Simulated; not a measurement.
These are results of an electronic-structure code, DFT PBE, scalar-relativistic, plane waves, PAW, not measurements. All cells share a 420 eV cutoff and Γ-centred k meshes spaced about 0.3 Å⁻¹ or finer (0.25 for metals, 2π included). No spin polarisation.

Relaxed forms of MgGa2O2:

Cell 1.

```
Mg Ga O
1.0
     3.33118    0.00000    0.00000
    -1.66559    2.88488    0.00000
     0.00000    0.00000    7.29554
Mg Ga O
1 2 2
Direct
  0.00000 0.00000 0.00000
  0.33333 0.66667 0.61069
  0.66667 0.33333 0.38931
  0.33333 0.66667 0.85813
  0.66667 0.33333 0.14187
```

Cell 2.

```
Mg Ga O
1.0
    -1.44457    3.49524    5.16026
     1.44457   -3.49524    5.16026
     1.44457    3.49524   -5.16026
Mg Ga O
1 2 2
Direct
  0.00000 0.00000 0.00000
  0.28412 0.28412 0.00000
  0.71588 0.71588 0.00000
  0.13650 0.63650 0.50000
  0.86350 0.36350 0.50000
```

Task: Order them by Kohn–Sham gap, widest first, and say which is lowest in energy.

Result: Gaps on the mesh: 0.59 eV for cell 2, none for cell 1. Lowest in energy is cell 1; cell 2 lies 251 meV/atom higher. The widest gap doesn't belong to the lowest form. Counting O atoms around Ga and Mg (those within 1.25 times the shortest such distance or 1.15 times the sum of covalent radii): cell 1 (P-3m1, 14.0 Å³/atom) has Mg 6, Ga 1; cell 2 (Immm, 20.8 Å³/atom) has Mg 4, Ga 2.

Gaps are read on each cell's k mesh and can be smaller between its points; Kohn–Sham gaps at this level usually fall short of measured ones, and a small gap can close altogether. No dispersion correction is applied, so the spacing and binding between layers, chains or molecules are poorly described (Immm), and this can change margins and order among such cells. Cell 1 has imaginary phonons (to 86i cm⁻¹), so it is a saddle point at this level. A kick in its own cell came back all the same. Other cells relaxed within their symmetry can be saddle points. Some types were kept out of the candidates beforehand, so the set may lack a known form.

Wall-clock times, where recorded: PBE cell relaxation (2 runs, 5 atoms), 66 s to 2 min each on one thread; PBE phonon run, 19 min on 3 threads. They ran on Arm Neoverse V2. Launch command of the longest: `dft run input.yaml --threads 3 --pin off --max-ram 7680MiB --backend cpu --events-out ev --progress --plain --runs-dir out`. The times give a sense of scale, and aren't a controlled comparison. The hosts were shared, so the times are rough. The program was a development build.
